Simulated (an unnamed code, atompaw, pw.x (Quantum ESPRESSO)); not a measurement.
# From atom to crystal: PAW (atompaw) potential for gallium (Ga)

atompaw 4.2.0.5 input, output lines left out:

```
Ga 31
LDA-PW scalarrelativistic loggrid 1500 logderivrange -3 5 201
4 4 3 0 0 0
4 1 1
0 0 0
c
c
c
v
c
c
v
c
1
2.20 1.65 1.70 1.40
y
1.1
n
y
5.15
n
custom polynom2 7 10 vanderbiltortho sinc
bessel
2.20
2.20
2.15
2.20
```

Crystal test: bcc Ga in pw.x 7.5, no spin, 14³ k-points, Fermi–Dirac smearing 0.01 Ry, cutoffs 40/400 Ry. The lattice is a test structure that the element need not adopt, and mesh and smearing are coarse.

pw.x input:

```
&control
  calculation='scf', prefix='x', pseudo_dir='./', outdir='./tmp', tstress=.true., disk_io='none'
/
&system
  ibrav=0, nat=1, ntyp=1, ecutwfc=40, ecutrho=400, nbnd=8,
  occupations='smearing', smearing='fd', degauss=0.01
/
&electrons
  conv_thr=1e-09, mixing_beta=0.4, electron_maxstep=70
/
ATOMIC_SPECIES
Ga 1.0 Ga.UPF
CELL_PARAMETERS angstrom
  -1.63584463 1.63584463 1.63584463
  1.63584463 -1.63584463 1.63584463
  1.63584463 1.63584463 -1.63584463
ATOMIC_POSITIONS crystal
Ga 0.0000 0.0000 0.0000
K_POINTS automatic
14 14 14 0 0 0
```

```bash
pw.x < Ga.scf.in > Ga.scf.out
```

How does the run end?

It converges; the pressure is -16.37 GPa against -0.61 GPa from all-electron LAPW. This is a poor potential for the solid. The log shows:

```
     number of k points=   104  Fermi-Dirac smearing, width (Ry)=  0.0100
     negative rho (up, down):  1.786E-02 0.000E+00
     iteration #  1     ecut=    40.00 Ry     beta= 0.40
     negative rho (up, down):  1.831E-02 0.000E+00
     total energy              =    -147.82011837 Ry
     estimated scf accuracy    <       0.00414911 Ry
     iteration #  2     ecut=    40.00 Ry     beta= 0.40
     negative rho (up, down):  1.915E-02 0.000E+00
     total energy              =    -147.81942936 Ry
     estimated scf accuracy    <       0.00124939 Ry
     iteration #  3     ecut=    40.00 Ry     beta= 0.40
     negative rho (up, down):  1.951E-02 0.000E+00
     total energy              =    -147.81949669 Ry
     estimated scf accuracy    <       0.00000167 Ry
     iteration #  4     ecut=    40.00 Ry     beta= 0.40
     negative rho (up, down):  1.950E-02 0.000E+00
     total energy              =    -147.81949969 Ry
     estimated scf accuracy    <          8.9E-09 Ry
     iteration #  5     ecut=    40.00 Ry     beta= 0.40
     negative rho (up, down):  1.946E-02 0.000E+00
     total energy              =    -147.81949966 Ry
     estimated scf accuracy    <          6.1E-09 Ry
     iteration #  6     ecut=    40.00 Ry     beta= 0.40
     negative rho (up, down):  1.946E-02 0.000E+00
     the Fermi energy is     5.8575 ev
!    total energy              =    -147.81949966 Ry
     estimated scf accuracy    <          1.4E-10 Ry
     smearing contrib. (-TS)   =      -0.00173805 Ry
     The total energy is F=E-TS. E is the sum of the following terms:
     one-electron contribution =       3.02211089 Ry
     hartree contribution      =       0.01698001 Ry
     xc contribution           =      -9.60717831 Ry
     ewald contribution        =      -5.29762862 Ry
     one-center paw contrib.   =    -135.95204557 Ry
     convergence has been achieved in   6 iterations
     negative rho (up, down):  1.946E-02 0.000E+00
          total   stress  (Ry/bohr**3)                   (kbar)     P=     -163.71
     Message from routine punch:
     Nothing written, as per user request (disk_io='none')
```

Cost: one of the runs behind this, made with atompaw, needed 4.4 s on one thread of AMD EPYC 9R45. Command: `atompaw < Ga.input > Ga.log`. The host was shared with other jobs, which can slow a run.
